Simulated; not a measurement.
A relaxed cell of Sc2AlN3 is given with its symmetry left out. The cell was found from a structure generator's guess, not taken from experiment.

Computed with DFT PBE, scalar-relativistic, plane waves, PAW. Cutoff 420 eV, Γ-centred mesh, Gaussian smearing, no spin polarisation.

```xyz
12
Lattice="3.4393 0.0000 0.0000 -1.7196 2.9785 0.0000 0.0000 0.0000 15.3362" Properties=species:S:1:pos:R:3 pbc="T T T"
Sc    0.0000    1.9857    5.1098
Sc    0.0000    1.9857   10.0694
Sc    1.7196    0.9928    2.4013
Sc    1.7196    0.9928   12.7780
Al    0.0000    1.9857    0.0176
Al    1.7196    0.9928    7.6857
N     0.0000    1.9857    1.9058
N     0.0000    1.9857    7.2653
N     0.0000    1.9857   12.2090
N     1.7196    0.9928    4.5409
N     1.7196    0.9928    9.5739
N     1.7196    0.9928   14.9334
```

The zero of energy is the elements' standard structures at the same level (N₂ as a molecule); no fitted shifts are applied.

(1) What space group does it have?

(2) How far does it lie from the elements in energy?

(3) Is it a metal?

Results:

(1) P6_3mc (No. 186), with Sc and Al ordered on wurtzite sites. Conventional cell: a = 3.439 Å, c = 15.336 Å. Sc on its first site is surrounded by 4 N at 2.07–2.16 Å; Sc on its second site is surrounded by 4 N at 2.05–2.14 Å, 1 N at 2.80 Å and 3 Al at 3.10 Å; Al has 1 N at 1.89 Å, 3 N at 2.03 Å, 6 Sc at 3.10–3.25 Å and 1 N at 3.14 Å; N on its first site is surrounded by 1 Al at 1.89 Å and 3 Sc at 2.05 Å; 2 more sites not described.

(2) −1.491 eV/atom.

(3) No, the gap on the 12×12×2 mesh is 3.19 eV.

The last run used a 12×12×2 mesh (in the run's order of axes) for its 12-atom cell and Gaussian smearing of 0.02 eV. Kohn–Sham gaps at this level usually fall short of measured ones. A structure relaxed within its symmetry needn't be a true minimum. Another cell of Sc2AlN3 relaxed alike, in P-3m1, lies 104 meV/atom lower, so this cell isn't the stable form at this level.

Wall-clock times, where recorded: PBE single point (12 atoms), 2.6 s; PBE cell relaxation (3 runs, 6 to 12 atoms), 15 to 54 s each. They ran on one thread of AMD EPYC 9R45 (Zen 5). Launch command: `dft run input.yaml --threads 1 --pin off --max-ram 2560MiB --backend cpu --events-out ev --progress --plain --runs-dir out`. This isn't a like-for-like benchmark. The hosts were shared, and the program was a development build.
